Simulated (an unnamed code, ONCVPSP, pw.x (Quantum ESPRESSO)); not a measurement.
# From atom to crystal: ONCV potential for aluminium

Al, optimised norm-conserving Vanderbilt (ONCV), made with ONCVPSP 4.0.1 (PBE, scalar-relativistic). Core [Ne], reference 3s2 3p1. Waves: 3s: rc 1.65 bohr, ncon 4, nbas 9, qcut 3.8 1/bohr, local; 3p: rc 2.10 bohr, ncon 5, nbas 10, qcut 4.1 1/bohr, 2 projectors, debl 0.6 Ha; d scattering state at 0.41 Ha: rc 1.75 bohr, ncon 4, nbas 8, qcut 6.4 1/bohr, 2 projectors, debl 3.6 Ha. Local part: the s channel. Core correction: none.

Atomic tests: cutoffs needed: 5.5 Ha and 7.7 Ha (the cutoffs (Ha) at which the residual kinetic energy of the hardest occupied pseudo-wave falls to 1 and 0.1 mHa per electron) The cutoffs count occupied waves only; projector 2 of the d channel, the hardest unoccupied one, needs 34 Ha at the loose tolerance.; ghost test: no bound ghost flagged; no localised positive-energy state flagged; largest excitation error: +20 meV (all-electron minus pseudo) for 3s1 3p0, out of 4 test configurations.

Crystal test: fcc Al in pw.x 7.5, no spin, 14³ k-points, Fermi–Dirac smearing 0.01 Ry, cutoffs 35/140 Ry. The reference is all-electron LAPW (unnamed code) with the same functional, mesh and smearing; V0 and B0 come from Birch–Murnaghan fits to the pressures at five volumes. Errors are pseudo minus all-electron; Δ is the rms difference of the E(V) curves that follow from these fits, minima aligned, over ±6 % about the mean V0. Mesh and smearing are coarse, so the numbers serve the comparison and aren't converged zero-temperature values; the lattice is a test structure that the element need not adopt.

| V (Å³/atom) | P all-electron (GPa) | P pseudo (GPa) |
| --- | --- | --- |
| 15.701 | 4.22 | 5.39 |
| 16.114 | 1.87 | 2.98 |
| 16.527 | -0.17 | 0.88 |
| 16.940 | -1.94 | -0.94 |
| 17.353 | -3.46 | -2.53 |

All-electron: a0 = 4.040 Å (V0 = 16.49 Å³/atom), B0 = 76.6 GPa.

Pseudopotential: mean pressure error (GPa): +1.05; a0 (Å): 4.059; a0 error (%): +0.46; B0 error (%): -3.3; Δ (meV/atom): 3.8.

At the middle volume, how do free energy and pressure move when the wave cutoff is lowered (ecutrho kept at four times it)?

| cutoff (Ry) | shift of F (meV/atom) | shift of P (GPa) |
| --- | --- | --- |
| 16 | +19.0 | +0.10 |
| 21 | +7.5 | -0.05 |
| 28 | +1.3 | -0.05 |

The run at the middle volume (104 k-points, 6 iterations) took about 3.5 s on one core of a shared host (Intel(R) Xeon(R) 6975P-C, 192 threads, 1488 GiB, load 90).
